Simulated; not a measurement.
The calculation used DFT PBE, scalar-relativistic, plane waves, PAW. All cells share a 420 eV cutoff and Γ-centred k meshes spaced at most about 0.3 Å⁻¹ (about 0.25 or finer for metals, 2π included). No spin polarisation in the final relaxations.

Temperature and zero-point effects are left out.

Compare these two cells of Te, each relaxed at this level.

A.

```xyz
6
Lattice="-3.9798 3.9798 3.1885 3.9798 -3.9798 3.1885 3.9798 3.9798 -3.1885" Properties=species:S:1:pos:R:3 pbc="T T T"
Te    0.0000    0.0000    0.0000
Te    0.0000    3.9798    1.5943
Te    3.9798    1.9899    0.7971
Te    1.9899    3.9798   -0.7971
Te    1.9899    0.0000    2.3914
Te    0.0000    1.9899    3.9857
```

B.

```xyz
3
Lattice="0.0000 3.1863 5.2973 3.1585 0.0000 5.2973 3.1585 3.1863 0.0000" Properties=species:S:1:pos:R:3 pbc="T T T"
Te    3.1585    3.1863    5.2973
Te    3.1585    1.5931    2.6487
Te    0.0000    1.5931    2.6487
```

Task: Which form is favoured at zero pressure, and by what margin per atom?

Result: A is lower, by 16 meV/atom. A has space group I4_1/amd (No. 141), 33.7 Å³/atom and no gap on its mesh; B has space group Fmmm (No. 69), 35.5 Å³/atom and no gap. The denser one is the lower, and pressure would at first widen the difference. In A, Te on a site of symmetry -4m2 has 4 Te at 3.11 Å; around Te on a site of symmetry 2/m lie 6 Te at 3.11–3.23 Å. In B, around Te on a site of symmetry mmm lie 4 Te at 3.09 Å; around Te on a site of symmetry 2/m lie 6 Te at 3.09–3.19 Å. Both come from invented guesses. The part of the Crystallography Open Database at hand lists Te in space groups No. 12, 152, 154; no cell shown has one of them.

These runs have no spin–orbit coupling, which can matter for Te. Cells relaxed within their symmetry can be saddle points.

Run times: of two of the runs behind this (PBE cell relaxation; inputs of 3 to 6 atoms), the shorter took 65 s of wall time and the longer 4 min, on one thread of AMD EPYC 9R45 (Zen 5) or Arm Neoverse V1. Launch command: `dft run input.yaml --threads 1 --pin off --max-ram 2560MiB --backend cpu --events-out ev --progress --plain --runs-dir out`. The hosts were shared, and the program was a development build.
